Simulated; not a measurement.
## ZrTa3Ge4: competing structures

Theory: DFT PBE, scalar-relativistic, plane waves, PAW. Settings: cutoff 420 eV, Γ-centred meshes spaced at most about 0.3 Å⁻¹, and about 0.25 Å⁻¹ or finer for metals (2π included), Gaussian smearing. No spin polarisation.

The zero of energy is the elements' standard structures at the same level; no fitted shifts are applied.

These are static total energies at zero pressure. Only the structures computed here compete, so a lower one can exist. Spin–orbit coupling, which can matter for Ta, is left out.

Invented guesses were relaxed alike, and ends that match in structure were merged. ΔE counts from the first row. Coordination counts Ge atoms around Ta and Zr (those within 1.25 times the shortest such distance or 1.15 times the sum of covalent radii, 1.27 where that leaves under three). The ends were matched against large subsets of the Crystallography Open Database and the Materials Project, so a missing match doesn't prove that a structure is unreported.

```csv
#,reached from,type and space group,atoms,Å³/atom,coordination,ΔE (meV/atom),gap on mesh (eV),in databases
1,GaGe3Rh4 type (R3),R3 (No. 146),8,17.6,"Zr 7, Ta 7",0,0.00,no match
2,a cell proposed by chemical analogy,Pm (No. 6),8,17.4,"Zr 7, Ta 7",113,0.00,no match
3,a cell proposed by chemical analogy,Pmm2 (No. 25),8,17.4,"Zr 7, Ta 7",141,0.00,no match
```

The lowest: Space group R3 (No. 146), trigonal, a = 7.307 Å, c = 9.147 Å. Zr has 7 Ge at 2.71–2.88 Å and 6 Ta at 3.18–3.25 Å; Ta is surrounded by 7 Ge at 2.63–2.90 Å, 4 Ta at 3.09–3.26 Å and 2 Zr at 3.18–3.25 Å; Ge on a site of symmetry 3 is surrounded by 1 Zr at 2.71 Å, 6 Ta at 2.75–2.90 Å and 6 Ge at 3.20–3.22 Å; Ge on a site of symmetry 1 is surrounded by 5 Ta at 2.63–2.87 Å, 2 Zr at 2.74–2.88 Å and 6 Ge at 3.19–3.25 Å. Its energy over the elements is −0.34 eV/atom. Whether it is stable depends on the other phases of the system, which aren't compared here. An observed structure of this formula, if there is one, may be missing.

```cif
data_structure
_symmetry_space_group_name_H-M 'R3:H'
_symmetry_Int_Tables_number 146
_cell_length_a 7.3072
_cell_length_b 7.3072
_cell_length_c 9.1472
_cell_angle_alpha 90.000
_cell_angle_beta 90.000
_cell_angle_gamma 120.000
_cell_volume 422.98
loop_
_atom_site_label
_atom_site_type_symbol
_atom_site_symmetry_multiplicity
_atom_site_Wyckoff_symbol
_atom_site_fract_x
_atom_site_fract_y
_atom_site_fract_z
_atom_site_occupancy
Zr1 Zr 3 a 0.33333 0.66667 0.30967 1
Ta1 Ta 9 b 0.74729 0.76540 0.11810 1
Ge1 Ge 3 a 0.33333 0.66667 0.01370 1
Ge2 Ge 9 b 0.93574 0.56470 0.21856 1
```

The second: Space group Pm (No. 6), monoclinic, a = 5.114 Å, b = 4.268 Å, c = 6.389 Å, β = 90.8°. Zr has 7 Ge at 2.67–2.88 Å and 8 Ta at 3.34–3.50 Å; around Ta on its first site lie 7 Ge at 2.64–2.76 Å, 2 Zr at 3.34–3.36 Å and 6 Ta at 3.43–3.53 Å; around Ta on its second site lie 7 Ge at 2.68–2.84 Å, 4 Ta at 3.32–3.53 Å and 4 Zr at 3.43–3.45 Å; Ge on its first site is surrounded by 2 Zr at 2.67–2.76 Å, 2 Ge at 2.73 Å, 5 Ta at 2.76–2.78 Å and 2 Ge at 3.27–3.37 Å; 4 more sites not described. Counting Ge atoms around Ta and Zr, the first and the second both have Zr 7, Ta 7. Cells relaxed within their symmetry can be saddle points.

```
Zr Ta Ge
1.0
     5.11434    0.00000    0.00000
     0.00000    4.26766    0.00000
    -0.08849    0.00000    6.38849
Zr Ta Ge
1 3 4
Direct
  0.15136 0.00000 0.18225
  0.34732 0.00000 0.68293
  0.65123 0.50000 0.31877
  0.85126 0.50000 0.81607
  0.65774 0.00000 0.04057
  0.34549 0.50000 0.94439
  0.16211 0.50000 0.46448
  0.83348 0.00000 0.55053
```

Some candidate types were left out of the draw beforehand, so a known form may be missing.
